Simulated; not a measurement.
Theory: DFT PBE, scalar-relativistic, plane waves, PAW. Settings: cutoff 420 eV, Γ-centred meshes spaced at most about 0.3 Å⁻¹, and about 0.25 Å⁻¹ or finer for metals (2π included), Gaussian smearing. No spin polarisation.

Each guess is relaxed in cell and atoms at zero pressure, on a coarse mesh first where it starts far from rest and then on a converged one. The steps can't lower the symmetry of the start, but it can rise. Energies are static (0 K, no zero-point motion).

Two unrelaxed guesses for ScB₂N₃:

Guess 1.

```xyz
12
Lattice="2.8097 0.0000 0.0000 -1.4049 2.4333 0.0000 0.0000 0.0000 17.2186" Properties=species:S:1:pos:R:3 pbc="T T T"
Sc    0.0000    0.0000   12.9140
Sc    0.0000    0.0000    4.3047
B     0.0000    1.6222    7.4133
B     1.4049    0.8111   16.0226
B     0.0000    1.6222    1.1960
B     1.4049    0.8111    9.8053
N     1.4049    0.8111    6.3048
N     0.0000    1.6222   14.9141
N     0.0000    1.6222   10.9138
N     1.4049    0.8111    2.3045
N     0.0000    0.0000    8.6093
N     0.0000    0.0000    0.0000
```

Guess 2.

```xyz
6
Lattice="2.1759 1.2563 4.3741 -2.1759 1.2563 4.3741 0.0000 -2.5125 4.3741" Properties=species:S:1:pos:R:3 pbc="T T T"
Sc    0.0000    0.0000    6.5612
B     0.0000    0.0000    8.3414
B     0.0000    0.0000    4.7810
N     0.0000    1.2563    4.3741
N    -1.0880   -0.6281    4.3741
N     1.0880   -0.6281    4.3741
```

Question: Where do they end, and which end is lower?

Answer: Guess 2 ends lower, by 0.61 eV/atom. Guess 1: P6_3/mmc at 9.8 Å³/atom → P6_3/mmc (MAX phase (312) type) at 7.3 Å³/atom; Guess 2: R-3m at 12.0 Å³/atom → R-3m at 12.8 Å³/atom. The shortest distance is 1.79 Å (B–N) in the end of guess 1 and 1.45 Å (B–N) in the end of guess 2. End of guess 1. Conventional cell: a = 2.710 Å, c = 13.691 Å. Around Sc lie 6 N at 2.15 Å and 6 Sc at 2.71 Å; B is surrounded by 3 N at 1.79 Å and 3 N at 1.90 Å; N on a site of symmetry 3m has 3 B at 1.79 Å and 3 Sc at 2.15 Å; 1 more site not described. End of guess 2. Conventional cell: a = 4.896 Å, c = 11.110 Å. Sc is surrounded by 2 B at 2.17 Å and 6 N at 2.33 Å; around B lie 3 N at 1.45 Å and 1 Sc at 2.17 Å; N is surrounded by 2 B at 1.45 Å and 2 Sc at 2.33 Å.

Ends held by symmetry can be saddle points. Neither end is the lowest form computed: that has space group P-62m (No. 189) and lies 0.89 eV/atom below the better end. Some structure types and database cells were kept out of the candidates from the start, so a known form may be missing.
